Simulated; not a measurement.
Cl started on a N site in wurtzite GaN, 96 atoms, charge +1

All numbers come from an electronic-structure code (PAW, plane waves, no spin–orbit coupling) at the single k point (¼, ¼, ¼) without its symmetry partners. The atoms were relaxed with PBEsol in a fixed cell; other functionals are single points on those atoms unless said otherwise. The valence top and gap of the host come from its small cell on a dense mesh, with the band extrema sought between the mesh points, lined up by the mean potential, PBEsol gap 1.87 eV, r²SCAN gap 2.35 eV. The charge correction uses an assumed dielectric constant of 9.5.

Cell: a = 9.548 Å, b = 11.025 Å, c = 10.371 Å, α = 90.00°, β = 90.00°, γ = 90.00°.

Nearest atoms after relaxation, from the placed atom (for vacancies from the middle of the vacant sites): Ga at 2.36 Å, Ga at 2.36 Å, Ga at 2.37 Å, Ga at 2.40 Å, N at 3.20 Å, N at 3.20 Å, N at 3.20 Å, N at 3.21 Å.

Chemical potentials μ are those of reference phases of the elements at zero temperature by the same functional (the usual solids, diamond for C, grey Sn, and the molecules H2, N2, O2, F2, Cl2, Br2 and S8).

```tsv
functional	E(defect) − E(host) − Σ nμ + q·E_VBM (eV)	monopole (eV)	alignment (eV)	formation energy at E_F = VBM (eV)	moment (μB)	wall time, shared host
PBEsol	1.62	0.21	0.03	1.86	0.0	30 s on NVIDIA H100 (relaxation)
```

Problem. Estimate the formation energy and moment that r²SCAN gives on these atoms.

Solution. 2.11 eV at E_F = VBM (1.87 eV before the monopole term 0.21 eV and the alignment 0.03 eV), moment 0.8 μB.

r²SCAN one-electron levels near the gap (the ten most localised at most), from the host's valence top, not corrected for the charge's images:

```tsv
level (eV)	spin	filling	atoms sharing it	element of the atom with most weight
-0.16	up	1.00	55.1	spread
-0.15	down	1.00	55.2	spread
-0.06	up	1.00	55.5	spread
-0.05	down	1.00	55.7	spread
```

The charge may sit partly in a band of the host, at the cell's one k point and not at the band edge; then the formation energy is too high and the charge correction doesn't apply as it stands.

All elements are taken at their own reference at once; growth conditions shift these energies, within the limits that competing phases set.

One k point and a cell of this size can leave errors of several tenths of an eV in such numbers.
